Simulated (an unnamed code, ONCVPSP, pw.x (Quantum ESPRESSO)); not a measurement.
Equation-of-state test of one ONCV potential (B)

ONCVPSP 4.0.1.1 (patched build) input, shortened (lines: element, Z, core and valence counts, functional; n l f; lmax; l rc ep ncon nbas qcut; lloc lpopt rc5 dvloc0; l nproj debl; icmod fcfact rcfact), LDA (Perdew-Wang 92), scalar-relativistic:

```
  B 5.00    1    2  -001012      upf
    1    0    2.00
    2    0    2.00
    2    1    1.00
    2
    0    1.70    0.00    4    8    3.00
    1    1.90    0.00    4    8    4.80
    2    1.75    0.29    3    7    4.90
    4    3    1.40    2.00
    0    3    2.90
    1    2    1.40
    2    2    1.00
    0    0.00    0.00
```

Crystal test: bcc B in pw.x 7.5, no spin, 18³ k-points, Fermi–Dirac smearing 0.01 Ry, cutoffs 130/520 Ry. The reference is all-electron LAPW (unnamed code) with the same functional, mesh and smearing; V0 and B0 come from Birch–Murnaghan fits to the pressures at five volumes. Errors are pseudo minus all-electron; Δ is the rms difference of the E(V) curves that follow from these fits, minima aligned, over ±6 % about the mean V0. Mesh and smearing are coarse, so the numbers serve the comparison and aren't converged zero-temperature values; the lattice is a test structure that the element need not adopt.

All-electron: a0 = 2.281 Å (V0 = 5.93 Å³/atom), B0 = 251.5 GPa.

Question: How far does the potential miss the all-electron equation of state?

Answer: mean pressure error (GPa): -7.08; a0 (Å): 2.259; a0 error (%): -0.97; B0 error (%): +1.3; Δ (meV/atom): 9.5. This is a poor potential for the solid.

| V (Å³/atom) | P all-electron (GPa) | P pseudo (GPa) |
| --- | --- | --- |
| 5.642 | 14.08 | 5.66 |
| 5.791 | 6.50 | -1.17 |
| 5.939 | -0.20 | -7.20 |
| 6.087 | -6.10 | -12.51 |
| 6.236 | -11.26 | -17.15 |

Question: At the middle volume, how do free energy and pressure move when the wave cutoff is lowered (ecutrho kept at four times it)?

Answer:

```
cutoff (Ry)  shift of F (meV/atom)  shift of P (GPa)
         58                  +34.9             -1.05
         78                  +25.8             +0.16
        104                   +9.1             -1.33
```

Input at the middle volume:

```
&control
  calculation='scf', prefix='x', pseudo_dir='./', outdir='./tmp', tstress=.true., disk_io='none'
/
&system
  ibrav=0, nat=1, ntyp=1, ecutwfc=130, ecutrho=520, nbnd=8,
  occupations='smearing', smearing='fd', degauss=0.01
/
&electrons
  conv_thr=1e-09, mixing_beta=0.4, electron_maxstep=70
/
ATOMIC_SPECIES
B 1.0 B.UPF
CELL_PARAMETERS angstrom
  -1.14082171 1.14082171 1.14082171
  1.14082171 -1.14082171 1.14082171
  1.14082171 1.14082171 -1.14082171
ATOMIC_POSITIONS crystal
B 0.0000 0.0000 0.0000
K_POINTS automatic
18 18 18 0 0 0
```

```bash
pw.x < B.scf.in > B.scf.out
```

Lines of the output:

```
Message from routine setup:
     using ibrav=0 with symmetry is DISCOURAGED, use correct ibrav instead
     lattice parameter (alat)  =       3.7340  a.u.
     unit-cell volume          =      40.0784 (a.u.)^3
     number of electrons       =         3.00
     number of Kohn-Sham states=            8
     kinetic-energy cutoff     =     130.0000  Ry
     charge density cutoff     =     520.0000  Ry
     scf convergence threshold =      1.0E-09
     Exchange-correlation= SLA  PW   NOGX NOGC
     number of k points=   195  Fermi-Dirac smearing, width (Ry)=  0.0100
     iteration #  1     ecut=   130.00 Ry     beta= 0.40
     total energy              =      -5.59250320 Ry
     estimated scf accuracy    <       0.00082658 Ry
     iteration #  2     ecut=   130.00 Ry     beta= 0.40
     total energy              =      -5.59262855 Ry
     estimated scf accuracy    <       0.00028356 Ry
     iteration #  3     ecut=   130.00 Ry     beta= 0.40
     total energy              =      -5.59263618 Ry
     estimated scf accuracy    <       0.00000103 Ry
     iteration #  4     ecut=   130.00 Ry     beta= 0.40
     total energy              =      -5.59263625 Ry
     estimated scf accuracy    <       0.00000002 Ry
     iteration #  5     ecut=   130.00 Ry     beta= 0.40
     total energy              =      -5.59263625 Ry
     estimated scf accuracy    <       0.00000002 Ry
     iteration #  6     ecut=   130.00 Ry     beta= 0.40
     total energy              =      -5.59263625 Ry
     estimated scf accuracy    <       0.00000001 Ry
     iteration #  7     ecut=   130.00 Ry     beta= 0.40
     the Fermi energy is    13.9448 ev
!    total energy              =      -5.59263625 Ry
     estimated scf accuracy    <          3.7E-10 Ry
     smearing contrib. (-TS)   =      -0.00097825 Ry
     The total energy is F=E-TS. E is the sum of the following terms:
     one-electron contribution =       4.17704912 Ry
     hartree contribution      =       0.01510282 Ry
     xc contribution           =      -2.18744562 Ry
     ewald contribution        =      -7.59636432 Ry
     convergence has been achieved in   7 iterations
          total   stress  (Ry/bohr**3)                   (kbar)     P=      -71.99
     Message from routine punch:
     Nothing written, as per user request (disk_io='none')
```

The run at the middle volume (195 k-points, 7 iterations) took about 36 s on one core of a shared host (Neoverse-N1, 64 threads, 124 GiB, load 60).
